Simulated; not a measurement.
SiO2, before and after

The cell of SiO2 is invented: sheets of the MnO2 type as a bilayer (elements of the layers in order: SiO2 (MnO2 type), SiO2 (MnO2 type)). A sheet's type names the database crystal that the layer was cut from. The dimensions are guesses.

Only a and b repeat, and vacuum parts the sheet from its images along c. Symmetry isn't written into the files.

start.cif

```cif
data_structure
_symmetry_space_group_name_H-M 'P 1'
_symmetry_Int_Tables_number 1
_cell_length_a 2.6749
_cell_length_b 2.6749
_cell_length_c 21.0000
_cell_angle_alpha 90.000
_cell_angle_beta 90.000
_cell_angle_gamma 117.149
_cell_volume 133.70
loop_
_atom_site_label
_atom_site_type_symbol
_atom_site_fract_x
_atom_site_fract_y
_atom_site_fract_z
_atom_site_occupancy
Si1 Si 0.50000 0.50000 0.38903 1
Si2 Si 0.50000 0.50000 0.61097 1
O1 O 0.18946 0.81054 0.43786 1
O2 O 0.81054 0.18946 0.34020 1
O3 O 0.18946 0.81054 0.65980 1
O4 O 0.81054 0.18946 0.56214 1
```

All numbers below come from DFT PBE+D3(BJ), scalar-relativistic, plane waves, PAW. Cutoff 420 eV, Gaussian smearing, Γ-centred meshes. In-plane cell and atoms relax first on a coarse mesh and then on a converged one. The steps can't lower the symmetry of their start. No spin polarisation.

end.cif

```cif
data_structure
_symmetry_space_group_name_H-M 'P 1'
_symmetry_Int_Tables_number 1
_cell_length_a 2.6876
_cell_length_b 2.6876
_cell_length_c 37.2232
_cell_angle_alpha 90.000
_cell_angle_beta 90.000
_cell_angle_gamma 120.000
_cell_volume 232.85
loop_
_atom_site_label
_atom_site_type_symbol
_atom_site_fract_x
_atom_site_fract_y
_atom_site_fract_z
_atom_site_occupancy
Si1 Si 0.50002 0.49998 0.21989 1
Si2 Si 0.49998 0.50002 0.34428 1
O1 O 0.16669 0.83331 0.24449 1
O2 O 0.83335 0.16665 0.19524 1
O3 O 0.16665 0.83335 0.36893 1
O4 O 0.83331 0.16669 0.31967 1
```

The symmetry goes from c2/m11 (No. 18) to p-3m1 (No. 72). The area per atom shrinks by 1.7 %, from 1.1 to 1.0 Å². The shortest distance goes from 1.75 Å (Si–O) to 1.80 Å (Si–O). The energy falls by about 0.15 eV/atom (the start's value is from the coarse mesh). The program sets the height of the box itself, so the height of the cell differs between start and end.

```yaml
Layer_group: p-3m1 (No. 72)
In-plane_cell: a = 2.688 Å, b = 2.688 Å, γ = 120.0°
Area_per_atom: 1.04 Å²
Thickness_between_the_outermost_nuclei: 6.47 Å
Formation_energy: −2.511 eV/atom
Gap_on_the_12×12×1_mesh_of_the_6-atom_cell: 6.45 eV
```

Energies over the elements count from the elements' standard structures at the same level (O₂ as a molecule), with no fitted energy shifts. A negative formation energy is needed for stability but isn't enough: competing phases decide.

The last run used Gaussian smearing of 0.02 eV. A structure relaxed within its symmetry needn't be a true minimum. In all, the 3 runs took 78 s on 1 thread of AMD EPYC 9R45 96-Core Processor (Zen 5), with other jobs on the host.
